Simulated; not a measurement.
# ZnSnO3 (cubic perovskite type): maximally localised Wannier functions, part 3 of 3

Aim: build maximally localised Wannier functions for ZnSnO3 (cubic perovskite type) from several sets of trial orbitals, and check spreads and centres, and how well the models interpolate the bands. Plan: PBE, anion s p, 4×4×4; PBE, anion s p, 6×6×6; PBE, anion p, 4×4×4; PBE, metal d and anion p, 4×4×4; PBE, metal d, 4×4×4; r2SCAN, anion s p, 4×4×4; r2SCAN, metal d, 4×4×4; r2SCAN, metal d and anion p, 4×4×4 (level, trial orbitals, Wannier mesh).

Plane waves, PAW; no spin-orbit coupling unless a run is so named. Earlier steps stand in the parts before.

### 6 PBE, metal d, 4×4×4

File input.yaml:

```yaml
crystal:
  lattice:
    - [3.9731655901, 0.0, 0.0]
    - [0.0, 3.9731655901, 0.0]
    - [0.0, 0.0, 3.9731655901]
  atoms:
    - { symbol: Zn, position: [0.0, 0.0, 0.0] }
    - { symbol: Sn, position: [0.5, 0.5, 0.5] }
    - { symbol: O, position: [0.5, 0.5, 0.0] }
    - { symbol: O, position: [0.5, 0.0, 0.5] }
    - { symbol: O, position: [0.0, 0.5, 0.5] }
kpoints:
  mp_grid: { grid: [6, 6, 6] }
  band_path:
    path:
      - [[0.0, 0.0, 0.0], [-1.151034026811e-50, 0.5, -4.847343763366e-35], [0.5, 0.5, -9.694687526733e-35], [0.0, 0.0, 0.0], [0.5, 0.5, 0.5], [-1.151034026811e-50, 0.5, -4.847343763366e-35]]
      - [[0.5, 0.5, 0.5], [0.5, 0.5, -9.694687526733e-35]]
    npoints: 10
hamiltonian:
  xc: pbe
scf:
  occupations: { method: fermi_dirac, width: 0.02 }
  n_extra_bands: 6
output:
  forces: false
  stress: false
  eigenvalues: true
  wannier:
    kmesh: [4, 4, 4]
    projections: [{ species: Zn, l: d, shell: 3 }]
    minimise: true
    write_hr: true
    conv_tol: 1.0e-08
    max_iter: 3000
  write_density: true
  write_potential: true
  elf: true
  volumetric_format: npy
```

On the command line:

```bash
$ dft run input.yaml --threads 2 --pin off --max-ram 29491MiB --backend cpu --events-out ev --progress --plain --runs-dir out
```

Log:

```text
scf.n_extra_bands = 6 over 22 filled bands (N_el = 44.0): the run solves 28 bands
Engine: dft, x86_64-unknown-linux-gnu
Pseudopotentials: kind: paw
Pseudopotential: Zn, paw, valence charge 12, recommended cutoff 420 eV (normal), Zn.paw
Pseudopotential: Sn, paw, valence charge 14, recommended cutoff 420 eV (normal), Sn.paw
Pseudopotential: O, paw, valence charge 6, recommended cutoff 420 eV (normal), O.paw
Functional definition: PBE
  parameter kappa = 0.804
  parameter beta = 0.06672455060314922
  exchange = pbe_x(kappa = kappa, mu = beta*pi^2/3)
  correlation = pbe_c(beta = beta)
Crystal: 5 atoms, lattice volume = 62.721 Å³
Basis set: ecut = 420 eV, 1237 PW (Γ)
Bands: 28, of which v1, the nominal top of the filled ones, is band 22 counted from 1 (21 counted from 0)
Symmetry: 48 space group operations
Space group: Pm-3m (ITA 221), of the structure as read, at distance tolerance 4.0e-5 Å
k-points: 20 of 216
Non-local potential: Zn, projectors of the file, l = 0: 2, l = 1: 2, l = 2: 3, l = 3: 1
Non-local potential: Sn, projectors of the file, l = 0: 2, l = 1: 2, l = 2: 2, l = 3: 2
Non-local potential: O, projectors of the file, l = 0: 2, l = 1: 2, l = 2: 1
PAW form: soft (Blöchl's): semilocal exchange-correlation on the pseudo side does not see the compensation charge
PAW one-centre angular grid: Zn, 590 points (default); XC on 64 Gauss nodes
PAW one-centre angular grid: Sn, 590 points (default); XC on 64 Gauss nodes
PAW one-centre angular grid: O, 110 points (default); XC on 64 Gauss nodes
Initial density: superposition of atomic densities (neutral atoms: chi_scale 0, normalization atom), corrected by the library's trained network
Initial wavefunctions: pseudopotential atomic-orbital guess
Functional: x = pbe(κ = 0.804, μ = 0.2195149727645171), c = pbe(β = 0.06672455060314922)
SCF iter   1: F=—  HF=-11042.201410 eV  |F-HF|=—  |Δ(HF+E_count)|=         —  Δρ=6.39e-3  dr2=3.78e-2  ethr=1.77e-3  ⟨swp⟩=6.0  Hψ=2521  notcnv=0
preconditioner: auto → Resta (q_TF=auto, 2.572 Å⁻¹)  ε∞=4.7  [insulator: Δε(μ)=0.191 eV  Ē_g=16.209 eV  σ=0.020 eV  W_gap=0.61  n_scr=18 (ndim 8)  ℏωp=31.1 eV  f_vac=0.000  D(μ)=0.79/eV (n_scr^D=0)  ε∞_Penn≈4.7]
SCF iter   2: F=—  HF=-11042.195441 eV  |F-HF|=—  |Δ(HF+E_count)|=   5.97e-3  Δρ=3.51e-3  dr2=1.29e-2  ethr=8.60e-5  ⟨swp⟩=2.0  Hψ=885  notcnv=0  defer=16
SCF iter   3: F=—  HF=-11042.191703 eV  |F-HF|=—  |Δ(HF+E_count)|=   3.74e-3  Δρ=7.74e-4  dr2=1.03e-3  ethr=2.94e-5  ⟨swp⟩=2.8  Hψ=910  notcnv=0  defer=19
SCF iter   4: F=—  HF=-11042.191422 eV  |F-HF|=—  |Δ(HF+E_count)|=   2.81e-4  Δρ=6.53e-4  dr2=1.28e-4  ethr=2.35e-6  ⟨swp⟩=2.0  Hψ=905  notcnv=0  defer=19
SCF iter   5: F=—  HF=-11042.191334 eV  |F-HF|=—  |Δ(HF+E_count)|=   8.83e-5  Δρ=1.60e-4  dr2=7.00e-6  ethr=2.91e-7  ⟨swp⟩=2.0  Hψ=681  notcnv=0  defer=19
SCF iter   6: F=—  HF=-11042.191338 eV  |F-HF|=—  |Δ(HF+E_count)|=   4.48e-6  Δρ=2.80e-5  dr2=2.93e-7  ethr=1.59e-8  ⟨swp⟩=2.0  Hψ=760  notcnv=0  defer=19
SCF iter   7: F=-11042.191338 eV  HF=-11042.191338 eV  |F-HF|=4.78e-9  |Δ(HF+E_count)|=   4.76e-8  Δρ=3.62e-6  dr2=3.87e-9  ethr=2.27e-10  ⟨swp⟩=7.1  Hψ=1674  notcnv=0
the search or the solves at the SCF's close seem to have found levels that the self-consistency loop had missed (the run counts 1). By its estimate they hold under 1e-12 electrons; where the run keeps them, the occupations were computed again with them
SCF 1 converged in 7 iterations: F = -11042.191338 eV  dr2 = 3.87e-9
NSCF: frozen V_eff on 62 k-points
NSCF: frozen V_eff on 13 k-points
the Wannier pass solved 13 of the 64 points of its mesh, and has the states at the others by symmetry: states obtained by the crystal's operations at points that were solved too leave a residual of 2.69e-13 eV (read by the count's bands and the next), within 4.17e-6 eV
SCF converged after 7 iterations
Free energy (F): -11042.191338 eV
Harris-Foulkes:  -11042.191338 eV  (|F-HF|=4.78e-9)
Internal energy: -11042.189967 eV  (E = F + TS)
E sigma→0 (E₀):  -11042.190652 eV
Entropy (-TS):   -0.001371 eV (-0.274 meV/atom)
Fermi energy:    8.212684 eV
--- Per-component energies (eV) ---
  E_band       = -49.968941
  E_kinetic    = 845.823466
  E_local      = -3420.055562  (includes V_loc(G=0)·N_el)
  E_nonlocal   = 738.459178
  E_hartree    = 1551.821688
  E_xc         = -733.899610
  E_vxc        = -422.320277  (∫ρ·V_xc dr)
  E_paw        = -6461.037912  (= ΣΔE_a)
  E_vpaw       = -895.524580  (= ΣTr[D̂ρ^β])
  E_aug_tail   = 0.006927  (compensation charges beyond the density's cutoff)
  E_ewald      = -3563.308141
  E_smearing   = -0.001371  (= −TS)
  E_closure    = 0.000000  (closes the sum)
  Σ components = -11042.191338   (vs F -11042.191338, Δ=0.00e0)
--- Band table (eV; the first three rows and the last of 20) ---
  k-point 0: bands = ["-12.5906", "-12.5906", "-11.3271", "-11.3271", "-11.3271", "-10.4403", "-6.3794", "-6.3794", "1.7601", "1.7601", "1.7843", "1.7843", "1.7843", "2.7783", "2.7783", "2.7783", "6.9021", "6.9021", "6.9021", "7.0749", "7.0749", "7.0749", "7.1765", "10.7972", "17.3392", "17.3392", "17.3392", "18.7724"]
  k-point 1: bands = ["-12.5892", "-12.4909", "-11.3342", "-11.3342", "-11.3268", "-10.3130", "-6.8330", "-6.3733", "1.7367", "1.7367", "1.7412", "1.7714", "1.7846", "2.9229", "2.9229", "2.9443", "5.8250", "6.8514", "6.8514", "7.0080", "7.0683", "7.0683", "8.2828", "11.5917", "15.9596", "17.0220", "17.0220", "19.1762"]
  k-point 2: bands = ["-12.5864", "-12.2897", "-11.3482", "-11.3482", "-11.3264", "-9.8747", "-7.8832", "-6.3611", "1.6617", "1.6617", "1.7030", "1.7852", "1.7959", "3.2147", "3.2147", "3.3418", "4.7810", "6.6585", "6.6585", "6.8829", "7.1242", "7.1242", "9.5853", "13.1648", "14.4326", "16.4952", "16.4952", "20.1015"]
  k-point 19: bands = ["-11.7310", "-11.7310", "-11.3855", "-11.3855", "-11.3855", "-8.7623", "-8.7623", "-8.7623", "-1.0958", "1.7976", "1.7976", "1.7976", "1.8240", "1.8240", "4.6276", "4.6276", "4.6276", "7.5799", "7.5799", "8.0143", "8.1684", "8.1684", "8.1684", "16.3478", "16.3478", "16.3478", "16.3767", "16.3767"]
Wannier search: line search 1 of at most 3000: gauge-dependent spread (as the search counts it) 0.0223244 Å², largest recent change 3.3e-6 Å² and fall left 3.6e-10 Å² against conv_tol 1.0e-8 Å², 0 stops escaped
```

Run time: 3 s. Hardware: 2 threads of AMD EPYC 7R13 (Zen 3), shared host; peak memory 0.48 GiB.

wannier.win, as written (k points left out):

```
! dft wannier90 interface
! projections by site (counted from 0) and shell: 0 3D
! states of the run's bands (counted from 1): combinations of 9-14
! their least projectability: 0.8806
num_bands = 5
num_wann  = 5
num_iter  = 2000
conv_tol = 1e-8
conv_window = 5
guiding_centres = true
write_hr = true

begin unit_cell_cart
Ang
  3.9731655901  0.0  0.0
  0.0  3.9731655901  0.0
  0.0  0.0  3.9731655901
end unit_cell_cart

begin atoms_frac
Zn  0.0  0.0  0.0
Sn  0.5  0.5  0.5
O  0.5  0.5  0.0
O  0.5  0.0  0.5
O  0.0  0.5  0.5
end atoms_frac

mp_grid = 4 4 4
```

wannier.win names the bands that the functions span: combinations of 9-14 (counted from 1; 22 are filled by count, though the bands overlap). Combinations are drawn from entangled bands, so such a model needn't follow any one band.

The head of wannier.spreads.toml:

```toml
omega_i_ang2 = 3.8016811750075625
omega_d_ang2 = 0.0000000000000000000000000064468511957278295
omega_od_ang2 = 0.02232443473400619
omega_total_ang2 = 3.824005609741569
least_projectability = 0.8805741984360833
b_vectors_match_mmn = true
n_iter = 6
converged = true
rejected_fitted_steps = 0
```

The functions (centres in Å, on-site energies from the highest level of the last filled band):

```csv
n,x,y,z,spread (Å²),on-site (eV),nearest atoms,distance (Å)
1,0.000,0.000,0.000,0.385,-6.416,Zn1,0.00
2,0.000,0.000,0.000,1.018,-6.445,Zn1,0.00
3,0.000,0.000,0.000,1.018,-6.445,Zn1,0.00
4,0.000,0.000,0.000,0.385,-6.416,Zn1,0.00
5,0.000,0.000,0.000,1.018,-6.445,Zn1,0.00
```

The largest hoppings ⟨m, 0|H|n, R⟩, one of each Hermitian pair (signs follow the phases of the functions):

```csv
m,n,R,distance (Å),t (eV)
1,1,0 0 1,3.97,-0.020
5,5,0 0 1,3.97,-0.018
2,2,0 1 0,3.97,-0.018
3,3,1 0 0,3.97,-0.018
5,5,1 1 0,5.62,0.016
3,3,0 1 1,5.62,0.016
2,2,1 0 1,5.62,0.016
2,2,1 0 -1,5.62,0.016
```

Interpolated bands at the corners of the path, eV from the highest level of the last filled band:

```csv
point,e1,e2,e3,e4,e5
Γ,-6.42,-6.42,-6.39,-6.39,-6.39
X,-6.55,-6.55,-6.49,-6.39,-6.37
M,-6.49,-6.46,-6.46,-6.36,-6.31
Γ,-6.42,-6.42,-6.39,-6.39,-6.39
R,-6.38,-6.38,-6.38,-6.35,-6.35
X,-6.55,-6.55,-6.49,-6.39,-6.37
R,-6.38,-6.38,-6.38,-6.35,-6.35
M,-6.49,-6.46,-6.46,-6.36,-6.31
```

Along the path each interpolated band stays within 0.06, 0.03, 0.01, 0.04, 0.04 eV of the nearest computed level, from the lowest band up.

### 7 r2SCAN, anion s p, 4×4×4

input.yaml, as its differences from that of step 6:

```diff
@@ -19,3 +19,3 @@
 hamiltonian:
-  xc: pbe
+  xc: r2scan
 scf:
@@ -29,3 +29,3 @@
     kmesh: [4, 4, 4]
-    projections: [{ species: Zn, l: d, shell: 3 }]
+    projections: [{ species: O, l: s, shell: 2 }, { species: O, l: p, shell: 2 }]
     minimise: true
@@ -34,5 +34 @@
     max_iter: 3000
-  write_density: true
-  write_potential: true
-  elf: true
-  volumetric_format: npy
```

On the command line:

```bash
$ dft run input.yaml --threads 2 --pin off --max-ram 29491MiB --backend cpu --events-out ev --progress --plain --runs-dir out
```

Log (excerpt; [...] marks lines left out):

```text
scf.n_extra_bands = 6 over 22 filled bands (N_el = 44.0): the run solves 28 bands
[...]
Pseudopotentials: kind: paw
Pseudopotential: Zn, paw, valence charge 12, recommended cutoff 500 eV (meta_gga), Zn.paw
Pseudopotential: Sn, paw, valence charge 14, recommended cutoff 500 eV (meta_gga), Sn.paw
Pseudopotential: O, paw, valence charge 6, recommended cutoff 500 eV (meta_gga), O.paw
Functional definition: r2SCAN
[...]
Crystal: 5 atoms, lattice volume = 62.721 Å³
[...]
Entropy (-TS):   -0.000713 eV (-0.143 meV/atom)
Fermi energy:    7.909829 eV
[...]
--- Band table (eV; the first three rows and the last of 20) ---
[... band rows left out ...]
[...]
Wannier search: line search 1 of at most 3000: gauge-dependent spread (as the search counts it) 3.0375561 Å², largest recent change 2.0e-1 Å² and fall left 2.7e-4 Å² against conv_tol 1.0e-8 Å², 0 stops escaped
WARN: <dir> 250 periodic images of 234 elements of H(R) lie 4.88e-4 to 1.95e-3 Å beyond their element's nearest image, near the 9.77e-4 Å window within which an element is shared among its images; whether they share it moves the interpolated H(k) by 1.7e-2 eV (Frobenius norm, root mean [...]
```

Run time: 5.7 s. Hardware: 2 threads of AMD EPYC 7R13 (Zen 3), shared host; peak memory 0.58 GiB.

wannier.win names the bands that the functions span: 6-8, combinations of 9-22 (counted from 1; 22 are filled by count, though the bands overlap). Combinations are drawn from entangled bands, so such a model needn't follow any one band.

The head of wannier.spreads.toml:

```toml
omega_i_ang2 = 12.556681195698118
omega_d_ang2 = 0.0017775735653120285
omega_od_ang2 = 1.7433486941644043
omega_total_ang2 = 14.301807463427835
least_projectability = 0.7643012070800846
b_vectors_match_mmn = true
n_iter = 52
converged = true
rejected_fitted_steps = 0
```

The functions (centres in Å, on-site energies from the highest level of the last filled band):

```csv
n,x,y,z,spread (Å²),on-site (eV),nearest atoms,distance (Å)
1,2.090,1.884,0.422,1.226,-8.909,O3,0.45
2,1.884,0.423,2.088,1.226,-8.917,O4,0.45
3,0.000,1.763,2.003,1.157,-3.763,O5,0.22
4,2.088,1.885,-0.424,1.226,-8.927,O3,0.45
5,1.763,1.972,0.001,1.158,-3.760,O3,0.22
6,2.001,2.210,0.001,1.158,-3.760,O3,0.22
7,1.974,0.000,1.763,1.157,-3.761,O4,0.22
8,2.210,0.000,2.003,1.157,-3.764,O4,0.22
9,1.884,-0.423,2.088,1.226,-8.916,O4,0.45
10,0.000,2.000,1.763,1.157,-3.761,O5,0.22
11,0.423,2.089,2.088,1.226,-8.916,O5,0.45
12,-0.423,2.090,2.088,1.226,-8.917,O5,0.45
```

Along the path each interpolated band stays within 0.02, 0.02, 0.02, 0.13, 0.03, 0.04, 0.21, 0.04, 0.01, 0.05, 0.02, 0.01 eV of the nearest computed level, from the lowest band up.

### 8 r2SCAN, metal d, 4×4×4

input.yaml, as its differences from that of step 7:

```diff
@@ -29,3 +29,3 @@
     kmesh: [4, 4, 4]
-    projections: [{ species: O, l: s, shell: 2 }, { species: O, l: p, shell: 2 }]
+    projections: [{ species: Zn, l: d, shell: 3 }]
     minimise: true
```

On the command line:

```bash
$ dft run input.yaml --threads 2 --pin off --max-ram 29491MiB --backend cpu --events-out ev --progress --plain --runs-dir out
```

Log (excerpt; [...] marks lines left out):

```text
scf.n_extra_bands = 6 over 22 filled bands (N_el = 44.0): the run solves 28 bands
[...]
Pseudopotentials: kind: paw
Pseudopotential: Zn, paw, valence charge 12, recommended cutoff 500 eV (meta_gga), Zn.paw
Pseudopotential: Sn, paw, valence charge 14, recommended cutoff 500 eV (meta_gga), Sn.paw
Pseudopotential: O, paw, valence charge 6, recommended cutoff 500 eV (meta_gga), O.paw
Functional definition: r2SCAN
[...]
SCF converged after 7 iterations
Free energy (F): -11067.342645 eV
[...]
E sigma→0 (E₀):  -11067.342289 eV
Entropy (-TS):   -0.000713 eV (-0.143 meV/atom)
Fermi energy:    7.909829 eV
[...]
--- Band table (eV; the first three rows and the last of 20) ---
[... band rows left out ...]
[...]
Wannier search: line search 1 of at most 3000: gauge-dependent spread (as the search counts it) 0.0317030 Å², largest recent change 6.1e-6 Å² and fall left 2.0e-9 Å² against conv_tol 1.0e-8 Å², 0 stops escaped
```

It took 5.1 s on 2 threads of AMD EPYC 7R13 (Zen 3), shared host; peak memory 0.58 GiB.

wannier.win names the bands that the functions span: combinations of 9-14 (counted from 1; 22 are filled by count, though the bands overlap). Combinations are drawn from entangled bands, so such a model needn't follow any one band.

The head of wannier.spreads.toml:

```toml
omega_i_ang2 = 3.653201184795183
omega_d_ang2 = 0.0000000000000000000000000049026786936716405
omega_od_ang2 = 0.0317029639514987
omega_total_ang2 = 3.6849041487466816
least_projectability = 0.8889589250750476
b_vectors_match_mmn = true
n_iter = 6
converged = true
rejected_fitted_steps = 0
```

The functions (centres in Å, on-site energies from the highest level of the last filled band):

```csv
n,x,y,z,spread (Å²),on-site (eV),nearest atoms,distance (Å)
1,0.000,0.000,0.000,0.363,-6.759,Zn1,0.00
2,0.000,0.000,0.000,0.986,-6.781,Zn1,0.00
3,0.000,0.000,0.000,0.986,-6.781,Zn1,0.00
4,0.000,0.000,0.000,0.363,-6.759,Zn1,0.00
5,0.000,0.000,0.000,0.986,-6.781,Zn1,0.00
```

Along the path each interpolated band stays within 0.03, 0.02, 0.01, 0.03, 0.07 eV of the nearest computed level, from the lowest band up.

### 9 r2SCAN, metal d and anion p, 4×4×4

input.yaml, as its differences from that of step 8:

```diff
@@ -29,3 +29,3 @@
     kmesh: [4, 4, 4]
-    projections: [{ species: Zn, l: d, shell: 3 }]
+    projections: [{ species: Zn, l: d, shell: 3 }, { species: O, l: p, shell: 2 }]
     minimise: true
```

On the command line:

```bash
$ dft run input.yaml --threads 2 --pin off --max-ram 29491MiB --backend cpu --events-out ev --progress --plain --runs-dir out
```

Log (excerpt; [...] marks lines left out):

```text
scf.n_extra_bands = 6 over 22 filled bands (N_el = 44.0): the run solves 28 bands
[...]
Pseudopotentials: kind: paw
Pseudopotential: Zn, paw, valence charge 12, recommended cutoff 500 eV (meta_gga), Zn.paw
Pseudopotential: Sn, paw, valence charge 14, recommended cutoff 500 eV (meta_gga), Sn.paw
Pseudopotential: O, paw, valence charge 6, recommended cutoff 500 eV (meta_gga), O.paw
Functional definition: r2SCAN
[...]
SCF converged after 7 iterations
Free energy (F): -11067.342645 eV
[...]
E sigma→0 (E₀):  -11067.342289 eV
Entropy (-TS):   -0.000713 eV (-0.143 meV/atom)
Fermi energy:    7.909829 eV
[...]
--- Band table (eV; the first three rows and the last of 20) ---
[... band rows left out ...]
[...]
Wannier search: line search 1 of at most 3000: gauge-dependent spread (as the search counts it) 0.2947423 Å², largest recent change 2.3e-2 Å² and fall left 1.0e-5 Å² against conv_tol 1.0e-8 Å², 0 stops escaped
```

Wall time 5.4 s (2 threads of AMD EPYC 7R13 (Zen 3), shared host); peak memory 0.58 GiB.

wannier.win names the bands that the functions span: 9-22 (counted from 1; 22 are filled by count, though the bands overlap).

The head of wannier.spreads.toml:

```toml
omega_i_ang2 = 11.42968303818494
omega_d_ang2 = 0.00000000000000000000000025244266216894936
omega_od_ang2 = 0.2947245061934202
omega_total_ang2 = 11.72440754437836
least_projectability = 0.7361444493689339
b_vectors_match_mmn = true
n_iter = 8
converged = true
rejected_fitted_steps = 0
```

The functions (centres in Å, on-site energies from the highest level of the last filled band):

```csv
n,x,y,z,spread (Å²),on-site (eV),nearest atoms,distance (Å)
1,0.000,0.000,0.000,0.297,-6.718,Zn1,0.00
2,0.000,0.000,0.000,0.301,-6.713,Zn1,0.00
3,0.000,0.000,0.000,0.301,-6.713,Zn1,0.00
4,0.000,0.000,0.000,0.297,-6.718,Zn1,0.00
5,0.000,0.000,0.000,0.301,-6.713,Zn1,0.00
6,1.987,1.987,0.000,1.178,-4.082,O3,0.00
7,1.987,1.987,0.000,1.115,-2.003,O3,0.00
8,1.987,1.987,0.000,1.115,-2.003,O3,0.00
9,1.987,0.000,1.987,1.115,-2.003,O4,0.00
10,1.987,0.000,1.987,1.115,-2.003,O4,0.00
11,1.987,0.000,1.987,1.178,-4.082,O4,0.00
12,0.000,1.987,1.987,1.115,-2.003,O5,0.00
13,0.000,1.987,1.987,1.178,-4.082,O5,0.00
14,0.000,1.987,1.987,1.115,-2.003,O5,0.00
```

Along the path each interpolated band stays within 0.00, 0.00, 0.00, 0.00, 0.00, 0.01, 0.01, 0.04, 0.22, 0.02, 0.01, 0.02 and so on, 0.02 at most for the rest, eV of the nearest computed level, from the lowest band up.

### 10 Comparison

```csv
run,functions,total spread (Å²),invariant part (Å²),mean spread (Å²),largest miss of a band (eV),time
"PBE, anion s p, 4×4×4",12,13.743,12.089,1.145,0.32,5 s
"PBE, anion s p, 6×6×6",12,15.846,14.050,1.321,0.22,8.4 s
"PBE, anion p, 4×4×4",9,12.404,12.194,1.378,0.33,4.2 s
"PBE, metal d and anion p, 4×4×4",14,11.511,11.301,0.822,0.33,4.8 s
"PBE, metal d, 4×4×4",5,3.824,3.802,0.765,0.06,3 s
"r2SCAN, anion s p, 4×4×4",12,14.302,12.557,1.192,0.21,5.7 s
"r2SCAN, metal d, 4×4×4",5,3.685,3.653,0.737,0.07,5.1 s
"r2SCAN, metal d and anion p, 4×4×4",14,11.724,11.430,0.837,0.22,5.4 s
```

### 11 Results

The summary covers parts 1 to 3.

```
                                        quantity                                 value
             total spread, PBE, anion s p, 4×4×4            13.74 Å² over 12 functions
             total spread, PBE, anion s p, 6×6×6            15.85 Å² over 12 functions
               total spread, PBE, anion p, 4×4×4             12.40 Å² over 9 functions
   total spread, PBE, metal d and anion p, 4×4×4            11.51 Å² over 14 functions
               total spread, PBE, metal d, 4×4×4              3.82 Å² over 5 functions
          total spread, r2SCAN, anion s p, 4×4×4            14.30 Å² over 12 functions
            total spread, r2SCAN, metal d, 4×4×4              3.68 Å² over 5 functions
total spread, r2SCAN, metal d and anion p, 4×4×4            11.72 Å² over 14 functions
                        centres of the first set  0.24 to 0.44 Å from the nearest atom
```

What this shows: With PBE, anion s p, 4×4×4 the 12 functions move off the atoms, with a mean spread of 1.15 Å²; 88 % of the total is gauge invariant. The total spread goes from 13.74 Å² on 4×4×4 to 15.85 Å² on 6×6×6: finite differences in k understate it on coarse meshes, while the largest miss of a band goes from 0.32 to 0.22 eV. On one set and mesh the functional gives 13.74 (PBE), 14.30 (r2SCAN) Å².
